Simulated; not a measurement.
Input

```yaml
crystal:
  lattice:
    - [2.5170771292, 0.0, 0.0]
    - [0.0, 2.5170771292, 0.0]
    - [0.0, 0.0, 2.5170771292]
  atoms:
    - { symbol: Os, position: [0.0, 0.0, 0.0] }
hamiltonian:
  xc: lda
  pseudopotentials:
    kind: paw
    paw:
      Os: "pseudopotentials/Os.paw"
basis:
  ecutwfc: 420
  fft_grid_basis: typed
kpoints:
  mp_grid: { grid: [20, 20, 20], shift: [0, 0, 0] }
magnetization:
  spin_polarized: false
scf:
  occupations: { method: fermi_dirac, width: 0.1 }
output:
  write_density: true
  write_potential: true
  elf: true
  volumetric_format: npy
```

and its output:

```
Warning: the record states the generating functional pbe (its physics header spells it `PBE`), which answers neither for hamiltonian.xc's functional nor for the lda family's — results may be inconsistent (PPs are generated against a specific XC)
Engine: dft, x86_64-unknown-linux-gnu
Pseudopotentials: kind: paw
Pseudopotential: Os, paw, valence charge 16, recommended cutoff 420 eV (normal) 
Functional definition: SPW92
  exchange = slater_x
  correlation = pw_c
Crystal: 1 atoms, lattice volume = 15.947 Å³
Basis set: ecut = 420 eV, 305 PW (Γ)
Bands: 12, of which v1, the nominal top of the filled ones, is band 8 counted from 1 (7 counted from 0)
Symmetry: 48 space group operations
Space group: Pm-3m (ITA 221), of the structure as read, at distance tolerance 2.5e-5 Å
k-points: 286 of 8000
Non-local potential: Os, projectors of the file, l = 0: 3, l = 1: 2, l = 2: 2, l = 3: 1
PAW form: soft (Blöchl's): semilocal exchange-correlation on the pseudo side does not see the compensation charge
PAW frozen core: Os, regenerated for the run's functional, and the local potential with it (the file was generated under x = pbe(κ = 0.804, μ = 0.2195149727645171), c = pbe(β = 0.06672455060314922))
PAW one-centre angular grid: Os, 590 points (default); XC on 64 Gauss nodes
Initial density: superposition of atomic densities (neutral atoms: chi_scale 0, normalization atom), corrected by the library's trained network
Initial wavefunctions: pseudopotential atomic-orbital guess
Functional: x = slater, c = lda
SCF iter   1: F=—  HF=-11116.889136 eV  |F-HF|=—  |Δ(HF+E_count)|=         —  Δρ=4.77e-3  dr2=1.88e-3  ethr=1.77e-3  ⟨swp⟩=5.0  Hψ=17729  notcnv=0
SCF iter   2: F=—  HF=-11116.888864 eV  |F-HF|=—  |Δ(HF+E_count)|=   2.73e-4  Δρ=2.69e-3  dr2=5.58e-4  ethr=1.18e-5  ⟨swp⟩=1.7  Hψ=6191  notcnv=0
SCF iter   3: F=—  HF=-11116.888924 eV  |F-HF|=—  |Δ(HF+E_count)|=   6.00e-5  Δρ=1.55e-4  dr2=1.44e-6  ethr=3.49e-6  ⟨swp⟩=2.2  Hψ=4465  notcnv=0
SCF iter   4: F=—  HF=-11116.888920 eV  |F-HF|=—  |Δ(HF+E_count)|=   3.41e-6  Δρ=1.54e-5  dr2=1.71e-8  ethr=9.01e-9  ⟨swp⟩=2.3  Hψ=5197  notcnv=0
iter 5 did not close the SCF: its close was put off for the readings that it lacked (scf_convergence_deferred on its scf_iter line)
SCF iter   5: F=-11116.888920 eV  HF=-11116.888920 eV  |F-HF|=2.56e-10  |Δ(HF+E_count)|=   5.22e-9  Δρ=2.76e-6  dr2=7.90e-10  ethr=1.07e-10  ⟨swp⟩=2.3  Hψ=5210  notcnv=0
SCF iter   6: F=-11116.888920 eV  HF=-11116.888920 eV  |F-HF|=1.09e-11  |Δ(HF+E_count)|=  5.09e-11  Δρ=5.08e-7  dr2=2.72e-11  ethr=4.93e-12  ⟨swp⟩=1.1  Hψ=9397  notcnv=0
SCF 1 converged in 6 iterations: F = -11116.888920 eV  dr2 = 2.72e-11
SCF converged after 6 iterations
Free energy (F): -11116.888920 eV
Harris-Foulkes:  -11116.888920 eV  (|F-HF|=1.09e-11)
Internal energy: -11116.843391 eV  (E = F + TS)
E sigma→0 (E₀):  -11116.866156 eV
Entropy (-TS):   -0.045529 eV (-45.529 meV/atom)
Fermi energy:    21.982682 eV
--- Per-component energies (eV) ---
  E_band       = -124.978222
  E_kinetic    = 564.013767
  E_local      = -998.770536  (includes V_loc(G=0)·N_el)
  E_nonlocal   = 6.319568
  E_hartree    = 401.443155
  E_xc         = -264.490530
  E_vxc        = -283.110137  (∫ρ·V_xc dr)
  E_paw        = -8748.082338  (= ΣΔE_a)
  E_vpaw       = -216.316942  (= ΣTr[D̂ρ^β])
  E_aug_tail   = -0.000072  (compensation charges beyond the density's cutoff)
  E_ewald      = -2077.639140
  E_core_change = 0.362734  (= ΣΔE_core)
  E_smearing   = -0.045529  (= −TS)
  E_closure    = 0.000000  (closes the sum)
  Σ components = -11116.888920   (vs F -11116.888920, Δ=0.00e0)
--- Band table (eV; the first three rows and the last of 286) ---
  k-point 0: bands = ["-64.4583", "-23.3028", "-23.3028", "-23.3028", "12.1461", "15.6581", "15.6581", "24.4358", "24.4358", "24.4358", "37.3993", "37.3993"]
  k-point 1: bands = ["-64.4562", "-23.3329", "-23.3003", "-23.3003", "12.2330", "15.6778", "15.7479", "24.3168", "24.3168", "24.4445", "36.8927", "37.5732"]
  k-point 2: bands = ["-64.4502", "-23.4198", "-23.2931", "-23.2931", "12.4811", "15.7356", "16.0200", "23.9871", "23.9871", "24.4696", "35.7202", "38.0629"]
  k-point 285: bands = ["-64.2066", "-24.1755", "-24.1755", "-24.1755", "16.3788", "16.3788", "16.3788", "27.2743", "27.2743", "30.0652", "33.5353", "33.5353"]
```

The run behind this took 1.7 s of wall time on 2 threads of Intel Xeon Platinum 8488C (Sapphire Rapids). The host was shared with other jobs. The program was a development build.
